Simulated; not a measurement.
**Two states of K2ReBr5**

```
Re Br K
1.0
    -0.01777    5.27184    5.25306
     5.25147    0.00542    5.22988
     5.27120    5.26839   -0.01432
Re Br K
1 5 2
Direct
  0.98517 0.00326 0.95460
  0.77309 0.22887 0.21886
  0.25904 0.77747 0.75957
  0.75216 0.20269 0.76949
  0.31245 0.21505 0.75267
  0.76915 0.77713 0.17329
  0.22260 0.24882 0.27536
  0.81865 0.73458 0.70344
```

Method: r2SCAN; PAW, plane waves to 500 eV, 3×3×3 (shifted by 0, 0.5, 0 steps) mesh, fermi-dirac occupations (width 0.1 eV), atoms fixed.

State A: Re1 up (collinear spin). State B: no moments (no spin polarisation).

**Question.** Which state is lower, and how do they differ?

**Answer.** State A is lower by 84.5 meV an atom at zero smearing; in free energy at this smearing B lies +67.4 meV an atom from A.

```tsv
state	free energy (meV/atom)	largest moment in a small sphere (μB)	net moment (μB/cell)	gap on mesh (eV)	pressure (GPa)	largest force (eV/Å)
A	0.0	1.04	2.00	0.44	3.5	6.36
B	67.4	0.00	0.00	metal	3.0	5.62
```

Origin: a cell with a point defect, so it need not be a known compound. Caveats: an odd or shifted mesh can miss the band edges, so this level's true gap may be smaller; no spin-orbit coupling, which can shift this gap by tenths of an eV; atoms or cell far from equilibrium; the Fermi level lies in a narrow band between gaps, which spin or distortion may split; the k mesh is coarse if the cell is a metal.

Of two timed runs behind this (inputs of 8 atoms), the shorter took 1.7 min of wall time and the longer 7.1 min, on one thread (processor not recorded). The program was a development build.
